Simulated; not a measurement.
RaGaGeH (space group P3m1, from a cell of BaGaGeH)

Level of theory: DFT, PBE, scalar-relativistic, no spin polarisation; plane waves to 600 eV with PAW datasets, 10×10×6 k-mesh, Gaussian smearing of 0.05 eV. The datasets are the program's generated set soft_2.

```
Ra Ga Ge H
1.0
     4.42932    0.00000    0.00000
    -2.21466    3.83590    0.00000
     0.00000    0.00000    5.45547
Ra Ga Ge H
1 1 1 1
Direct
  0.33333 0.66667 0.00618
  0.00000 0.00000 0.55105
  0.66667 0.33333 0.45195
  0.00000 0.00000 0.87072
```

This is a trial structure made by placing the elements on a prototype's sites, so it needn't be the stable form.

The cell has space group P3m1 (read at 0.01 Å). In it the stress is 0.00, 0.00, 0.00, 0.00, 0.00, 0.00 GPa and the largest force component 0.005 eV/Å. Each change below starts from this cell, without further relaxation. Stress is in GPa, positive in compression, in the order xx, yy, zz, yz, xz, xy; energies are counted from the cell above and are free energies with the smearing's entropy, which match forces and stress in a metal.

What happens when atom 1 (Ra) is moved by 0.08 Å along z?

The energy changes by 8.9 meV per cell, and the force on it along the shift is -0.220 eV/Å (−F/u = 2.75 eV/Å²). Stress: 0.06, 0.06, -0.07, 0.00, 0.00, 0.00.
```tsv
atom	Fx (eV/Å)	Fy	Fz
Ra1	0.000	0.000	-0.220
Ga2	0.000	0.000	0.162
Ge3	0.000	0.000	0.079
H4	0.000	0.000	-0.021
```
In a harmonic crystal the energy would rise by −½F·u = ½ × 2.75 × 0.08² eV = 8.8 meV, which matches.

What happens when atom 1 (Ra) is moved by 0.02 Å along x?

The energy changes by 0.6 meV per cell, and the force on it along the shift is -0.064 eV/Å (−F/u = 3.19 eV/Å²). Stress: 0.00, 0.00, 0.01, 0.00, -0.03, 0.08.
```tsv
atom	Fx (eV/Å)	Fy	Fz
Ra1	-0.064	-0.001	0.001
Ga2	0.016	0.000	-0.002
Ge3	0.016	0.000	-0.003
H4	0.032	0.001	0.004
```

What stress follows from an engineering strain of -2 % in zz, atoms carried along?

0.43, 0.43, 1.53, 0.00, 0.00, 0.00 GPa; the energy changes by 8.6 meV per cell. The gap on the mesh goes from zero (metallic) to 0.07 eV (close to the smearing width).
| atom | Fx (eV/Å) | Fy | Fz |
| --- | --- | --- | --- |
| Ra1 | 0.000 | 0.000 | 0.019 |
| Ga2 | 0.000 | 0.000 | -0.132 |
| Ge3 | 0.000 | 0.000 | -0.019 |
| H4 | 0.000 | 0.000 | 0.132 |
The change of the stress over the strain gives a clamped-atom stiffness of about 76 GPa for this component, a secant value that lies under the elastic constant in tension and over it in compression, by several per cent for each per cent of strain.
In a harmonic crystal the energy would rise by V(½Cε² − σ₀ε), with σ₀ the stress of the unstrained cell, = 8.8 meV, which matches.

A single strain component, atoms carried along, gave the stress 0.17, 1.02, 0.21, 0.18, 0.00, 0.00. Which component, and about how large?

An engineering strain of -1 % in yy; the energy changes by 2.9 meV per cell.

No spin–orbit coupling, a notable omission for heavy elements. At this volume the filled and empty bands only touch, so this is a zero-gap semimetal rather than a metal, and a semilocal functional can cause such a touching.

Cost: 5 timed runs behind this (PBE single point; inputs of 4 atoms) needed 15 s to 1.9 min of wall time each (median 36 s), on 2 threads of Arm Neoverse V2. Launch command: `dft run input.yaml --threads 2 --pin off --max-ram 3072MiB --backend cpu --events-out ev --progress --plain --runs-dir out`. The hosts were shared, so the times are rough. The program was a development build.
